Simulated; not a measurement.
ScB3N4, ordered on the wurtzite lattice (P3m1) with 8 atoms a cell at its r2SCAN geometry, run at 3 levels of theory. Values at 0 K without nuclear motion; spin polarisation is off, and the phase may be a hypothetical one.

The r2SCAN input:
```yaml
crystal:
  lattice:
    - [2.7278356755, 0.0, 0.0]
    - [-1.3639178378, 2.3623749923, 0.0]
    - [0.0, 0.0, 9.4658167879]
  atoms:
    - { symbol: B, position: [0.3333333333, 0.6666666667, 0.0326777311] }
    - { symbol: B, position: [0.3333333333, 0.6666666667, 0.4750486089] }
    - { symbol: B, position: [0.6666666667, 0.3333333333, 0.2542230143] }
    - { symbol: Sc, position: [0.6666666667, 0.3333333333, 0.7526304017] }
    - { symbol: "N", position: [0.3333333333, 0.6666666667, 0.1998168144] }
    - { symbol: "N", position: [0.3333333333, 0.6666666667, 0.6358693325] }
    - { symbol: "N", position: [0.6666666667, 0.3333333333, 0.4203171008] }
    - { symbol: "N", position: [0.6666666667, 0.3333333333, 0.9794169963] }
kpoints:
  mp_grid: { grid: [12, 12, 4] }
  band_path:
    path:
      - [0.0, 0.0, 0.0]
      - [0.5, 0.0, 0.0]
      - [0.3333333333, 0.3333333333, 0.0]
      - [0.0, 0.0, 0.5]
      - [0.5, 0.0, 0.5]
      - [0.3333333333, 0.3333333333, 0.5]
      - [0.0, 0.5, 0.0]
    npoints: 1
hamiltonian:
  xc: r2scan
scf:
  occupations: { method: fixed }
  n_extra_bands: 6
output:
  forces: true
  stress: true
  eigenvalues: true
  write_density: true
  write_potential: true
  elf: true
  volumetric_format: npy
```

Main results, then, where recorded, the levels near the gap in eV from the Fermi energy (columns number the bands from 0), one row a point of the path (Γ, M, K, A, L, H, M):
```
Crystal: 8 atoms, lattice volume = 60.999 Å³
Symmetry: 6 space group operations
Space group: P3m1 (ITA 156)
```
```
Basis set: ecut = 500 eV, 1511 PW (Γ)
k-points: 69 of 576 (time reversal used)
SCF converged after 9 iterations
Free energy (F): -4156.244803 eV
Fermi energy:    10.707358 eV
--- Forces (eV/Å), atoms counted from 1 ---
  atom   1  B       0.00000      0.00000      0.00035
  atom   2  B       0.00000      0.00000    -0.00019
  atom   3  B       0.00000      0.00000      0.00107
  atom   4  Sc      0.00000      0.00000      0.00097
  atom   5  N       0.00000      0.00000    -0.00180
  atom   6  N       0.00000      0.00000      0.00029
  atom   7  N       0.00000      0.00000    -0.00073
  atom   8  N       0.00000      0.00000    -0.00018
--- Stress (GPa, compression-positive) ---
        0.001066       0.000000       0.000000
        0.000000       0.001066       0.000000
        0.000000       0.000000      -0.001114
  P = ⅓ Tr σ = 0.0003 GPa (0.003 kbar)
```
```tsv
band_17	band_18	band_19	band_20	band_21	band_22
-0.582	-0.055	-0.055	2.864	4.615	4.615
-2.046	-1.391	-0.973	1.828	3.321	6.551
-2.941	-2.092	-0.254	2.000	2.615	6.235
-0.722	0.000	0.000	2.893	4.623	4.623
-2.278	-1.531	-0.836	1.962	3.315	6.561
-3.002	-1.392	-0.760	1.986	2.701	5.764
-2.046	-1.391	-0.973	1.828	3.321	6.551
```

The r2SCAN gap is indirect, 1.83 eV (A to M), below the direct gap of 2.25 eV at K.

HSE06. Against the first input these blocks differ (the band path and keys that only write files left aside):
```yaml
kpoints:
  mp_grid: { grid: [6, 6, 2] }
hamiltonian:
  xc: hse06
```

```
Basis set: ecut = 420 eV, 1201 PW (Γ)
k-points: 14 of 72 (time reversal used)
Exchange kernel: α = 0.2500, screened, ω = 0.2079 Å⁻¹, Wigner–Seitz truncation, v(0) = 1036.6974 eV·Å³, q-mesh 6×6×2
hybrid outer 1: dexx = +2.272e-2 eV, tail = 4.15e-5 eV
hybrid outer 2: dexx = +8.479e-7 eV, tail = 1.34e-8 eV, Δε = 2.33e-3 eV, ΔF = 2.30e-2 eV/Å
hybrid outer 3: dexx = +4.703e-10 eV, tail = 2.87e-10 eV, Δε = 4.28e-5 eV, ΔF = 2.18e-4 eV/Å
hybrid SCF converged: 3 outer / 18 inner (+6 warm-up)
Free energy (F): -4145.513199 eV
Fermi energy:    10.148581 eV
--- Forces (eV/Å), atoms counted from 1 ---
  atom   1  B       0.00000      0.00000      0.16258
  atom   2  B       0.00000      0.00000    -0.15940
  atom   3  B       0.00000      0.00000    -0.01085
  atom   4  Sc      0.00000      0.00000    -0.36732
  atom   5  N       0.00000      0.00000    -0.02838
  atom   6  N       0.00000      0.00000      0.39158
  atom   7  N       0.00000      0.00000      0.01976
  atom   8  N       0.00000      0.00000    -0.00802
--- Stress (GPa, compression-positive) ---
       -1.983221       0.000000       0.000000
        0.000000      -1.983221       0.000000
        0.000000       0.000000      -3.958832
  P = ⅓ Tr σ = -2.6418 GPa (-26.418 kbar)
```
```tsv
band_17	band_18	band_19	band_20	band_21	band_22
-0.662	-0.060	-0.060	3.665	5.761	5.761
-2.163	-1.588	-1.019	2.668	4.006	7.416
-3.081	-2.306	-0.337	2.727	3.485	7.320
-0.835	0.000	0.000	3.704	5.769	5.769
-2.407	-1.750	-0.878	2.800	3.996	7.404
-3.162	-1.584	-0.842	2.715	3.577	6.751
-2.163	-1.588	-1.019	2.668	4.006	7.416
```

The HSE06 gap is indirect, 2.67 eV (A to M), below the direct gap of 3.06 eV at K. With the atoms held, the mean pressure is -2.6 GPa (compression positive). The stress of a hybrid is loosely converged here.

Problem. Another run on the same cell gave
```
Basis set: ecut = 420 eV, 1201 PW (Γ)
k-points: 14 of 72 (time reversal used)
hybrid outer 1: dexx = +3.219e-2 eV, tail = 7.37e-5 eV
hybrid outer 2: dexx = +2.611e-6 eV, tail = 2.38e-8 eV, Δε = 7.04e-3 eV, ΔF = 2.68e-2 eV/Å
hybrid outer 3: dexx = +1.260e-9 eV, tail = 9.30e-10 eV, Δε = 3.63e-5 eV, ΔF = 4.81e-4 eV/Å
hybrid SCF converged: 3 outer / 17 inner (+6 warm-up)
Free energy (F): -4146.143808 eV
Fermi energy:    9.769749 eV
--- Forces (eV/Å), atoms counted from 1 ---
  atom   1  B       0.00000      0.00000      0.17577
  atom   2  B       0.00000      0.00000    -0.16887
  atom   3  B       0.00000      0.00000    -0.00452
  atom   4  Sc      0.00000      0.00000    -0.37960
  atom   5  N       0.00000      0.00000    -0.03807
  atom   6  N       0.00000      0.00000      0.41994
  atom   7  N       0.00000      0.00000      0.01760
  atom   8  N       0.00000      0.00000    -0.02228
--- Stress (GPa, compression-positive) ---
       -1.903171       0.000000       0.000000
        0.000000      -1.903171       0.000000
        0.000000       0.000000      -3.943363
  P = ⅓ Tr σ = -2.5832 GPa (-25.832 kbar)
```
```tsv
band_17	band_18	band_19	band_20	band_21	band_22
-0.670	-0.059	-0.059	4.405	6.523	6.523
-2.174	-1.606	-1.034	3.415	4.741	8.182
-3.094	-2.326	-0.341	3.450	4.229	8.081
-0.845	0.000	0.000	4.445	6.531	6.531
-2.422	-1.769	-0.892	3.550	4.730	8.168
-3.179	-1.600	-0.847	3.437	4.323	7.507
-2.174	-1.606	-1.034	3.415	4.741	8.182
```
Which level of theory gave it?

Solution. It is PBE0, judged by the exchange loop and the size of the gap (a near hybrid could fit too), on 6×6×2; the blocks that differ from the first input, but for the band path:
```yaml
kpoints:
  mp_grid: { grid: [6, 6, 2] }
hamiltonian:
  xc: pbe0
```
PBE0 gives an indirect gap of 3.41 eV, from A to M; the least direct gap is 3.79 eV at K. The lowest empty level at H lies only 22 meV higher, so the place of the conduction bottom isn't settled. With the atoms held, the mean pressure is -2.6 GPa (compression positive). (The program warns that its thresholds are loose for a hybrid's stress.)

The hybrids run on coarser meshes, which limits their stresses and small splittings of levels.

Totals of different functionals can't be compared.

Wall time of the runs with 8 atoms in the input: PBE band structure, 4.5 s; r2SCAN single point, 8.5 s; r2SCAN relaxation, 31 s; HSE06 single point, 35 s; PBE0 single point, 35 s; PBE relaxation, 39 s. They ran on 4 threads of Arm Neoverse V2. Launch command: `dft run input.yaml --threads 4 --pin off --max-ram 6451MiB --backend cpu --events-out ev --progress --plain --runs-dir out`. The times give a sense of scale, and aren't a controlled comparison. The hosts were shared, so the times are rough. The program was a development build.
